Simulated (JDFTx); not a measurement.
## ZnO in JDFTx: convergence with smearing width

Input of the first run (smearing width 0.3 eV); the others differ in this setting and in those tied to it:

ZnO.in

```
lattice \
    5.0799806655     0.0000000000     0.0000000000 \
    0.0000000000     5.0799806655     0.0000000000 \
    0.0000000000     0.0000000000     5.0799806655
coords-type Lattice
ion Zn    -0.0015300000    -0.0048740000     0.0037900000 1
ion O      0.5004720000     0.5027180000     0.4912440000 1

ion-species pseudo/Zn.upf
ion-species pseudo/O.upf
elec-cutoff 46 368
elec-ex-corr gga-x-b88 gga-c-lyp
kpoint-folding 6 6 6
elec-smearing Fermi 0.011024797
elec-n-bands 19
electronic-SCF nIterations 100 energyDiffThreshold 1e-09
electronic-minimize nIterations 30 energyDiffThreshold 1e-7
forces-output-coords Cartesian

dump-name run.$VAR
dump End Ecomponents EigStats BandEigs Kpoints Forces Stress
```

Potentials or basis: unnamed-code-NC-SR-PBE with smoothed tails.

Launch:

```bash
$ jdftx -c 1 -i ZnO.in -o ZnO.out
```

The cell isn't the ideal one: atoms moved at random, drawn with an rms of 0.02 Å.

The cell was built by a generator and needn't be a form met in nature.

Hardware: 1 thread of Intel(R) Xeon(R) Platinum 8375C CPU @ 2.90GHz (Ice Lake) (shared host).

```tsv
smearing width	energy less the tightest run, at zero smearing (meV/atom)	pressure (GPa)	SCF cycles	CPU time (s)	peak memory (GiB)
0.3 eV	1.14	7.18	10	79	0.23
0.2 eV	-0.93	6.73	10	100	0.23
0.15 eV	-1.14	6.63	10	110	0.23
0.1 eV	-0.73	6.61	10	78	0.23
0.05 eV	-0.28	6.60	10	84	0.23
0.025 eV	-0.09	6.59	10	93	0.23
0.01 eV	0.00	6.59	10	84	0.23
```

Against the tightest run, the energy stays within 1 meV/atom from 0.1 eV on; the pressure stays within 0.1 GPa from 0.15 eV on. Narrower smearing needs a denser k mesh, so at a fixed mesh the narrowest width isn't the most accurate. The tightest run that finished is the yardstick and may itself not be fully converged.

Caveat, for the tightest run too: the k mesh is coarse (spacing up to 0.39 Å⁻¹), so the values aren't converged; the cores' own exchange energy is taken off the total, which shifts forces and pressure where cores overlap; the potentials were made for another functional, which shifts forces and pressure.
